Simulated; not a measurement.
What a trial cell of Ta₂Se relaxes into

All numbers below come from DFT r2SCAN, scalar-relativistic, plane waves, PAW.

The start puts Ta₂Se on the anti-fluorite structure type (Fm-3m, No. 225), with Se in place of Ca, Ta in place of F, at a guessed volume.

Input of the last, converged step (default PAW datasets):

```yaml
crystal:
  lattice:
    - [0.0, 3.026780841, 3.026780841]
    - [3.026780841, 0.0, 3.026780841]
    - [3.026780841, 3.026780841, 0.0]
  atoms:
    - { symbol: Ta, position: [0.25, 0.25, 0.25] }
    - { symbol: Ta, position: [0.75, 0.75, 0.75] }
    - { symbol: Se, position: [0.0, 0.0, 0.0] }
basis:
  ecutwfc: 500
kpoints:
  mp_grid: { grid: [14, 14, 14] }
hamiltonian:
  xc: r2scan
scf:
  occupations: { method: gaussian, width: 0.1 }
output:
  forces: true
  stress: true
  eigenvalues: true
relax:
  adjacent_minimum: "off"
  f_tol: 0.01
  max_steps: 80
  cell: { stress_tol: 0.05 }
```

Launched as:

```bash
dft run input.yaml --threads 1 --pin off --max-ram 2560MiB --backend cpu --events-out ev --progress --plain --runs-dir out
```

It took 110 s on 1 thread of Arm Neoverse V1 (shared host), peak memory 0.6 GiB.

The program printed at the end:

```
SCF converged after 6 iterations
Free energy (F): -25365.084213 eV
Harris-Foulkes:  -25365.084213 eV  (|F-HF|=1.09e-11)
Internal energy: -25365.069006 eV  (E = F + TS)
E sigma→0 (E₀):  -25365.076609 eV
Entropy (-TS):   -0.015207 eV (-5.069 meV/atom)
Fermi energy:    17.127705 eV
--- Per-component energies (eV) ---
  E_band       = -595.836097
  E_kinetic    = 857.295948
  E_local      = -3552.743474  (includes V_loc(G=0)·N_el)
  E_nonlocal   = -561.976488
  E_hartree    = 1611.518062
  E_xc         = -507.490800
  E_vxc        = -550.902946  (∫ρ·V_xc dr)
  E_paw        = -18773.674674  (= ΣΔE_a)
  E_vpaw       = -38.428344  (= ΣTr[D̂ρ^β])
  E_aug_tail   = -0.000036  (compensation charges beyond the density's cutoff)
  E_vtau       = 27.883238  (kinetic-family band-sum trace: ∫τ·v_τ [+ j·A + Jᵃ·Aᵃ] dr)
  E_ewald      = -4434.720213
  E_core_change = -3.277331  (= ΣΔE_core)
  E_smearing   = -0.015207  (= −TS)
  E_closure    = 0.000000  (closes the sum)
  Σ components = -25365.084213   (vs F -25365.084213, Δ=0.00e0)
--- Forces (eV/Å), atoms counted from 1 ---
  atom   1  Ta     0.00000000     0.00000000     0.00000000
  atom   2  Ta     0.00000000     0.00000000     0.00000000
  atom   3  Se     0.00000000     0.00000000     0.00000000
  max |Σ_I F_I| component: 4.05e-18 eV/Å
--- Stress (GPa, compression-positive) ---
       -0.005617       0.000000       0.000000
        0.000000      -0.005617       0.000000
        0.000000       0.000000      -0.005617
  P = ⅓ Tr σ = -0.0056 GPa (-0.056 kbar)
--- Relaxed structure (4 steps of the walk, 3 accepted, 1 SCFs on fresh bases) ---
  F+E_penalty+E_count = -25365.08421299 eV   max|allowed force component| = 9.830e-18 eV/Å   (the final SCF, on the basis selected at the relaxed cell)
  cell:  # Å, volume = 56.8206 Å³
    - [0.000000, 3.051350, 3.051350]
    - [3.051350, 0.000000, 3.051350]
    - [3.051350, 3.051350, 0.000000]
  atoms:
    - { symbol: Ta, position: [0.25, 0.25, 0.25] }
    - { symbol: Ta, position: [0.750000, 0.750000, 0.750000] }
    - { symbol: Se, position: [0.000000, 0.000000, 0.000000] }
```

Total energies depend on the potentials used, so only differences within one code and one set of settings carry meaning.

The result has space group Fm-3m (No. 225). Ta is coordinated by 4 Se at 2.64 Å and 6 Ta at 3.05 Å; Se is coordinated by 8 Ta at 2.64 Å.

Against the elements it lies at 0.56 eV/atom. Energies over the elements count from the elements' standard structures at the same level, with no empirical corrections.

The k mesh leaves about 4 meV/atom of noise in metals. Spin–orbit coupling is left out.

A structure relaxed within its symmetry needn't be a true minimum.